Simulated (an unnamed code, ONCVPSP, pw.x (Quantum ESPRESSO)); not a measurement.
**silicon (Si): does the ONCV potential hold in the solid?**

silicon, optimised norm-conserving Vanderbilt (ONCV), made with ONCVPSP 4.0.1.1 (patched build) (LDA (Perdew-Wang 92), scalar-relativistic). Core [Ne], reference 3s2 3p2. Waves: 3s: rc 1.60 bohr, ncon 5, nbas 9, qcut 3.2 1/bohr, 1 projector; 3p: rc 1.55 bohr, ncon 4, nbas 8, qcut 5.4 1/bohr, 2 projectors, debl 3.9 Ha. Local part: polynomial inside 1.35 bohr (lpopt 5, dvloc0 -1 Ha). Core correction: none.

Crystal test: fcc Si in pw.x 7.5, no spin, 15³ k-points, Fermi–Dirac smearing 0.01 Ry, cutoffs 100/400 Ry. The reference is all-electron LAPW (unnamed code) with the same functional, mesh and smearing; V0 and B0 come from Birch–Murnaghan fits to the pressures at five volumes. Errors are pseudo minus all-electron; Δ is the rms difference of the E(V) curves that follow from these fits, minima aligned, over ±6 % about the mean V0. Mesh and smearing are coarse, so the numbers serve the comparison and aren't converged zero-temperature values; the lattice is a test structure that the element need not adopt.

All-electron: a0 = 3.818 Å (V0 = 13.92 Å³/atom), B0 = 90.0 GPa.

Problem. How far does the potential miss the all-electron equation of state?

Solution. mean pressure error (GPa): +0.61; a0 (Å): 3.827; a0 error (%): +0.22; B0 error (%): -0.7; Δ (meV/atom): 1.8. The generator flags a localised state at positive energy (s at 29 eV).

| V (Å³/atom) | P all-electron (GPa) | P pseudo (GPa) |
| --- | --- | --- |
| 13.158 | 5.68 | 6.37 |
| 13.504 | 2.89 | 3.54 |
| 13.850 | 0.45 | 1.05 |
| 14.196 | -1.71 | -1.15 |
| 14.543 | -3.61 | -3.09 |

Problem. At the middle volume, how do free energy and pressure move when the wave cutoff is lowered (ecutrho kept at four times it)?

Solution.

```
cutoff (Ry)  shift of F (meV/atom)  shift of P (GPa)
         45                  +17.7             +0.07
         60                  +10.7             -0.23
         80                   +2.6             +0.03
```

The run at the middle volume (120 k-points, 5 iterations) took about 34 s on one core of a shared host (Neoverse-N1, 64 threads, 124 GiB, load 57).
